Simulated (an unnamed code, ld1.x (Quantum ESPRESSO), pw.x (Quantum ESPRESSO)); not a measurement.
Equation-of-state test of one TM potential (palladium)

| Item | Value |
| --- | --- |
| Element | palladium (Pd) |
| Generator | ld1.x (Quantum ESPRESSO) 7.5 |
| Type | norm-conserving Troullier–Martins (Kleinman–Bylander form) |
| Functional | PBE |
| Relativity | scalar-relativistic |
| Frozen core | [Kr] |
| Valence charge | 10 |
| Reference configuration | 4d9.75 5s0 5p0 (charge +0.25) |
| Partial waves | 5p (bound, empty): rc 4.20 bohr; 4d (bound): rc 1.25 bohr; 5s (bound, empty): rc 2.20 bohr |
| Local potential | the s channel |
| Core correction | Bessel-smoothed model core, default radius (core density twice the valence density) |

Atomic tests: cutoffs needed: 70 Ry and 90 Ry (the cutoffs (Ry, on a coarse ladder) from which the occupation-weighted sum of valence levels, in a spherical-Bessel basis at the reference potential, stays within 10 and 1 mRy of its value at 400 Ry); ghost test: no extra level below or beside the all-electron valence levels (p, d, s, f tested) (spherical-Bessel basis up to 400 Ry, 20 bohr box); configuration tests: 1 of 7 tests not solved or not reliable.

Crystal test: bcc Pd in pw.x 7.5, no spin, 15³ k-points, Fermi–Dirac smearing 0.01 Ry, cutoffs 110/440 Ry. The reference is all-electron LAPW (unnamed code) with the same functional, mesh and smearing; V0 and B0 come from Birch–Murnaghan fits to the pressures at five volumes. Errors are pseudo minus all-electron; Δ is the rms difference of the E(V) curves that follow from these fits, minima aligned, over ±6 % about the mean V0. Mesh and smearing are coarse, so the numbers serve the comparison and aren't converged zero-temperature values; the lattice is a test structure that the element need not adopt.

```tsv
V (Å³/atom)	P all-electron (GPa)	P pseudo (GPa)
14.737	9.15	23.44
15.125	4.05	16.80
15.513	-0.29	11.13
15.901	-3.96	6.28
16.289	-7.08	2.15
```

All-electron: a0 = 3.140 Å (V0 = 15.49 Å³/atom), B0 = 161.1 GPa.

Pseudopotential: mean pressure error (GPa): +11.59. The pressure does not cross zero within the volumes sampled, so no fit is given. The largest radius (4.20 bohr) exceeds half the bond length (2.57 bohr), so the spheres overlap, which is one possible source of error among others. This is a poor potential for the solid. Atomic configuration tests: 1 of 7 tests not solved or not reliable.

Question: At the middle volume, how do free energy and pressure move when the wave cutoff is lowered (ecutrho kept at four times it)?

Answer:

```csv
cutoff (Ry),shift of F (meV/atom),shift of P (GPa)
50,+2036.0,-98.89
66,+176.6,-13.43
88,+1.5,-0.10
```

The run at the middle volume (120 k-points, 7 iterations) took about 25 s on one core of a shared host (Neoverse-V2, 32 threads, 247 GiB, load 22).
